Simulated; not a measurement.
An input:

```yaml
crystal:
  lattice:
    - [-1.8521954803, 1.8521954803, 1.8521954803]
    - [1.8521954803, -1.8521954803, 1.8521954803]
    - [1.8521954803, 1.8521954803, -1.8521954803]
  atoms:
    - { symbol: Sn, position: [0.0, 0.0, 0.0] }
hamiltonian:
  xc: lda
  pseudopotentials:
    kind: paw_fr
    paw:
      Sn: "pseudopotentials/Sn.paw"
basis:
  ecutwfc: 420
  fft_grid_basis: typed
kpoints:
  mp_grid: { grid: [12, 12, 12], shift: [0, 0, 0] }
magnetization:
  noncollinear: true
  spin_orbit: true
scf:
  occupations: { method: fermi_dirac, width: 0.1 }
output:
  write_density: true
  write_potential: true
  elf: true
  volumetric_format: npy
```

and its output:

```
Warning: the record states the generating functional pbe (its physics header spells it `PBE`), which answers neither for hamiltonian.xc's functional nor for the lda family's — results may be inconsistent (PPs are generated against a specific XC)
Engine: dft, aarch64-unknown-linux-gnu
Pseudopotentials: kind: paw_fr
Pseudopotential: Sn, paw_fr, valence charge 14, recommended cutoff 420 eV (normal) 
Functional definition: SPW92
  exchange = slater_x
  correlation = pw_c
non-collinear run that drives no moment, with spin-orbit: no starting moment large enough to seed its density (crystal.atoms[].spin), no starting occupations that ask for one, no magnetisation constraint and no magnetic field, so the semilocal B_xc is pinned to zero
Crystal: 1 atoms, lattice volume = 25.417 Å³
Basis set: ecut = 420 eV, 531 PW (Γ)
Bands: 22, of which v1, the nominal top of the filled ones, is band 14 counted from 1 (13 counted from 0)
Symmetry: 48 space group operations + 48 with time reversal
Magnetic group: BNS 229.141 (UNI 1643), of the structure as read, at distance tolerance 2.9e-5 Å
k-points: 72 of 1728
Projection manifold: j_resolved (fully-relativistic pseudo-atomic orbitals)
Non-local potential: Sn, projectors of the file, l = 0: 2, l = 1: 4, l = 2: 4, l = 3: 4
PAW form: soft (Blöchl's): semilocal exchange-correlation on the pseudo side does not see the compensation charge
PAW frozen core: Sn, regenerated for the run's functional, and the local potential with it (the file was generated under x = pbe(κ = 0.804, μ = 0.2195149727645171), c = pbe(β = 0.06672455060314922))
PAW one-centre angular grid: Sn, 590 points (default); XC on 64 Gauss nodes
Initial density: superposition of atomic densities (chi_scale 0.1, normalization cell)
Initial wavefunctions: pseudopotential atomic-orbital guess
Functional: x = slater, c = lda
SCF iter   1: F=—  HF=-5881.578739 eV  |F-HF|=—  |Δ(HF+E_count)|=         —  Δρ=1.07e-2  dr2=3.55e-2  dr2_m=0.00e0 (ungated)  ethr=3.10e-3  |M|=0.00e0 ∫|m|=0.00e0 μB  |m|>n=0.0e0 m-floor=0.0e0 τ_xc=0.0e0  β_m=0.30  ⟨swp⟩=8.7  Hψ=5171  notcnv=0  defer=20
spin=Noncollinear: Kerker preconditioning applied to the charge; magnetization (m_x, m_y, m_z) channels mix plain (no charge-response kernel on spin).
SCF iter   2: F=—  HF=-5881.568022 eV  |F-HF|=—  |Δ(HF+E_count)|=   1.07e-2  Δρ=8.43e-3  dr2=2.25e-2  dr2_m=0.00e0 (ungated)  ethr=2.54e-4  |M|=0.00e0 ∫|m|=0.00e0 μB  |m|>n=0.0e0 m-floor=0.0e0 τ_xc=0.0e0  β_m=0.65  ⟨swp⟩=1.5  Hψ=1140  notcnv=0  defer=44
SCF iter   3: F=—  HF=-5881.558713 eV  |F-HF|=—  |Δ(HF+E_count)|=   9.31e-3  Δρ=2.74e-3  dr2=8.30e-4  dr2_m=0.00e0 (ungated)  ethr=1.61e-4  |M|=0.00e0 ∫|m|=0.00e0 μB  |m|>n=0.0e0 m-floor=0.0e0 τ_xc=0.0e0  β_m=0.82  ⟨swp⟩=2.0  Hψ=1431  notcnv=0  defer=44
SCF iter   4: F=—  HF=-5881.558315 eV  |F-HF|=—  |Δ(HF+E_count)|=   3.97e-4  Δρ=1.43e-3  dr2=6.10e-4  dr2_m=0.00e0 (ungated)  ethr=5.93e-6  |M|=0.00e0 ∫|m|=0.00e0 μB  |m|>n=0.0e0 m-floor=0.0e0 τ_xc=0.0e0  β_m=0.77  ⟨swp⟩=2.0  Hψ=1224  notcnv=0  defer=44
SCF iter   5: F=—  HF=-5881.558047 eV  |F-HF|=—  |Δ(HF+E_count)|=   2.68e-4  Δρ=6.56e-4  dr2=1.24e-4  dr2_m=0.00e0 (ungated)  ethr=4.36e-6  |M|=0.00e0 ∫|m|=0.00e0 μB  |m|>n=0.0e0 m-floor=0.0e0 τ_xc=0.0e0  β_m=0.88  ⟨swp⟩=2.0  Hψ=1221  notcnv=0  defer=44
SCF iter   6: F=—  HF=-5881.557984 eV  |F-HF|=—  |Δ(HF+E_count)|=   6.34e-5  Δρ=2.01e-4  dr2=1.07e-5  dr2_m=0.00e0 (ungated)  ethr=8.87e-7  |M|=0.00e0 ∫|m|=0.00e0 μB  |m|>n=0.0e0 m-floor=0.0e0 τ_xc=0.0e0  β_m=0.94  ⟨swp⟩=2.3  Hψ=1212  notcnv=0  defer=44
SCF iter   7: F=—  HF=-5881.557979 eV  |F-HF|=—  |Δ(HF+E_count)|=   5.14e-6  Δρ=3.12e-5  dr2=2.18e-7  dr2_m=0.00e0 (ungated)  ethr=7.68e-8  |M|=0.00e0 ∫|m|=0.00e0 μB  |m|>n=0.0e0 m-floor=0.0e0 τ_xc=0.0e0  β_m=0.97  ⟨swp⟩=2.0  Hψ=1212  notcnv=0  defer=44
SCF iter   8: F=-5881.557979 eV  HF=-5881.557979 eV  |F-HF|=2.17e-9  |Δ(HF+E_count)|=   1.16e-7  Δρ=2.61e-6  dr2=2.14e-9  dr2_m=0.00e0 (ungated)  ethr=7.14e-10  |M|=0.00e0 ∫|m|=0.00e0 μB  |m|>n=0.0e0 m-floor=0.0e0 τ_xc=0.0e0  ⟨swp⟩=6.6  Hψ=3159  notcnv=0
SCF 1 converged in 8 iterations: F = -5881.557979 eV  dr2 = 2.14e-9
SCF converged after 8 iterations
Magnetization: |M| = 0.0000 μB,  M = (+0.0000, +0.0000, +0.0000) μB
Absolute magnetization: 0.0000 μB (∫|m|)
  site 0: m = (+0.0000, +0.0000, +0.0000) μB, |m| = 0.0000 μB  (R = 1.32 Å)
Free energy (F): -5881.557979 eV
Harris-Foulkes:  -5881.557979 eV  (|F-HF|=2.17e-9)
Internal energy: -5881.540942 eV  (E = F + TS)
E sigma→0 (E₀):  -5881.549461 eV
Entropy (-TS):   -0.017036 eV (-17.036 meV/atom)
Fermi energy:    11.560842 eV
--- Per-component energies (eV) ---
  E_band       = -71.193253
  E_kinetic    = 188.237113
  E_local      = -781.382608  (includes V_loc(G=0)·N_el)
  E_nonlocal   = -28.075473
  E_hartree    = 501.237387
  E_xc         = -380.113422
  E_vxc        = -99.621421  (∫ρ·V_xc dr)
  E_paw        = -3995.531789  (= ΣΔE_a)
  E_vpaw       = -352.827703  (= ΣTr[D̂ρ^β])
  E_aug_tail   = -0.000000  (compensation charges beyond the density's cutoff)
  E_ewald      = -1386.343898
  E_core_change = 0.431749  (= ΣΔE_core)
  E_smearing   = -0.017036  (= −TS)
  E_closure    = 0.000000  (closes the sum)
  Σ components = -5881.557979   (vs F -5881.557979, Δ=0.00e0)
--- Band table (eV; the first three rows and the last of 72) ---
  k-point 0: bands = ["-10.5029", "-10.5029", "-10.5029", "-10.5029", "-9.5268", "-9.5268", "-9.4124", "-9.4124", "-9.4124", "-9.4124", "-0.0786", "-0.0786", "19.1351", "19.1351", "20.3882", "20.3882", "20.3882", "20.3882", "23.8870", "23.8870", "23.8874", "23.8874"]
  k-point 1: bands = ["-10.5019", "-10.5019", "-10.4971", "-10.4971", "-9.5200", "-9.5200", "-9.4160", "-9.4160", "-9.4076", "-9.4076", "0.0812", "0.0812", "18.3159", "18.3159", "19.3980", "19.3980", "19.9867", "19.9867", "22.6411", "22.6411", "22.9702", "22.9702"]
  k-point 2: bands = ["-10.4996", "-10.4996", "-10.4824", "-10.4824", "-9.5021", "-9.5021", "-9.4252", "-9.4252", "-9.3933", "-9.3933", "0.5617", "0.5617", "15.8848", "15.8848", "18.0809", "18.0809", "19.2302", "19.2302", "21.6125", "21.6125", "21.9494", "21.9494"]
  k-point 71: bands = ["-10.4486", "-10.4486", "-10.4486", "-10.4486", "-9.4241", "-9.4241", "-9.4241", "-9.4241", "-9.2650", "-9.2650", "9.2814", "9.2814", "10.5338", "10.5338", "11.1716", "11.1716", "11.1716", "11.1716", "15.4962", "15.4962", "15.4962", "15.4962"]
```

Cost: the run behind this took 3.9 s of wall time on 2 threads of Arm Neoverse V2. The host was shared with other jobs. The program was a development build.
